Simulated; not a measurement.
Computed with DFT PBE, scalar-relativistic, plane waves, PAW. All cells share a 420 eV cutoff and Γ-centred k meshes spaced about 0.3 Å⁻¹ or finer (0.25 for metals, 2π included). No spin polarisation.

All energies are static (0 K, no zero-point motion).

Compare these two cells of In2Ge2O3, each relaxed at this level.

A.

```cif
data_structure
_symmetry_space_group_name_H-M 'P-3m1'
_symmetry_Int_Tables_number 164
_cell_length_a 3.3004
_cell_length_b 3.3004
_cell_length_c 13.7760
_cell_angle_alpha 90.000
_cell_angle_beta 90.000
_cell_angle_gamma 120.000
_cell_volume 129.96
loop_
_atom_site_label
_atom_site_type_symbol
_atom_site_symmetry_multiplicity
_atom_site_Wyckoff_symbol
_atom_site_fract_x
_atom_site_fract_y
_atom_site_fract_z
_atom_site_occupancy
In1 In 2 d 0.33333 0.66667 0.10915 1
Ge1 Ge 2 d 0.33333 0.66667 0.42317 1
O1 O 2 d 0.66667 0.33333 0.17095 1
O2 O 1 a 0.00000 0.00000 0.00000 1
```

B.

```cif
data_structure
_symmetry_space_group_name_H-M 'R-3m:H'
_symmetry_Int_Tables_number 166
_cell_length_a 5.7837
_cell_length_b 5.7837
_cell_length_c 14.5872
_cell_angle_alpha 90.000
_cell_angle_beta 90.000
_cell_angle_gamma 120.000
_cell_volume 422.59
loop_
_atom_site_label
_atom_site_type_symbol
_atom_site_symmetry_multiplicity
_atom_site_Wyckoff_symbol
_atom_site_fract_x
_atom_site_fract_y
_atom_site_fract_z
_atom_site_occupancy
In1 In 3 b 0.66667 0.33333 0.83333 1
In2 In 3 a 0.00000 0.00000 0.00000 1
Ge1 Ge 6 c 0.33333 0.66667 0.93506 1
O1 O 9 e 0.00000 0.50000 0.00000 1
```

Question: Which form is favoured at zero pressure, and by what margin per atom?

Answer: B is lower, by 13 meV/atom. A has space group P-3m1 (No. 164), 18.6 Å³/atom and no gap on its mesh; B has space group R-3m (No. 166), 20.1 Å³/atom and a gap of 0.88 eV. Counting O atoms around Ge and In (those within 1.25 times the shortest such distance or 1.15 times the sum of covalent radii, 1.27 where that leaves under three; a plus sign parts nearer from farther groups; the shortest distance is added where it exceeds 1.18 times the sum of covalent radii), A has In 3+3, Ge 3 from 4.0 Å and B has In 6 from 2.9 Å, Ge 3. Both come from trial cells of a structure search, whose lowest cell (I2_13, 23.3 Å³/atom) lies 128 meV/atom below the lower of the two.

The k mesh leaves some 4 meV/atom of noise in the energy of each metallic cell. No dispersion correction is applied, so the spacing and binding between layers, chains or molecules are poorly described (P-3m1), and this can change margins and order among such cells. Kohn–Sham gaps at this level usually fall short of measured ones. Cells relaxed within their symmetry can be saddle points. Some candidate types were left out of the draw beforehand, so a known form may be missing.

Cost: 3 of the runs behind this (PBE cell relaxation; inputs of 7 to 14 atoms) took 16 to 66 s of wall time each, on one thread of AMD EPYC 9R45 (Zen 5). Launch command: `dft run input.yaml --threads 1 --pin off --max-ram 2560MiB --backend cpu --events-out ev --progress --plain --runs-dir out`. The hosts were shared, so the times are rough. The program was a development build.
